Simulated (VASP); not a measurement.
Wanted: the native input for a VASP 6.6.1 run.

| Quantity | Value |
| --- | --- |
| Task | single point |
| Functional | PBEsol |
| Potentials or basis | VASP PAW PBE potentials, release 64 (Si) |
| Cutoff | 520 eV |
| k mesh | 9 × 9 × 9 |
| Occupations | gaussian, width 0.1 eV |
| Spin | no spin polarisation |
| Dipole correction | no |
| Further INCAR settings | ALGO = Normal; EDIFF = 1e-06; NBANDS = 8 |

The structure of Si lies in POSCAR:

```
Si
1.0
    1.6307939429      0.9415393220      2.1058917397
   -1.6307939429      0.9415393220      2.1058917397
    0.0000000000     -1.8830786438      2.1058917397
Si
1
Direct
    0.0000000000      0.0000000000      0.0000000000
```

The cell was built by a generator and needn't be a form met in nature.

One way to write it, as run:

INCAR

```
  ALGO = Normal
  EDIFF = 1E-6
  ENCUT = 520
  GGA = PS
  ISIF = 2
  ISMEAR = 0
  LASPH = True
  LCHARG = False
  LREAL = False
  LWAVE = False
  NBANDS = 8
  NELM = 100
  PREC = Accurate
  SIGMA = 0.1
```

KPOINTS

```
k-points
0
Gamma
  9 9 9
```

Potentials or basis: VASP PAW PBE potentials, release 64 (Si).

Command:

```console
$ cat potpaw_PBE.64/Si/POTCAR > POTCAR
$ mpirun -np 1 vasp_std > vasp.out
```

Results of the run:

```yaml
Pressure: -14.8 GPa
Band_gap_on_the_k_mesh: none (metal or under the smearing width)
```

Caveat: the PAW data sets were made with another functional, which shifts forces and pressure a little.

Run time: 4.2 s on 1 thread of Intel(R) Xeon(R) Platinum 8488C (Sapphire Rapids) (shared host), peak memory 0.13 GiB.
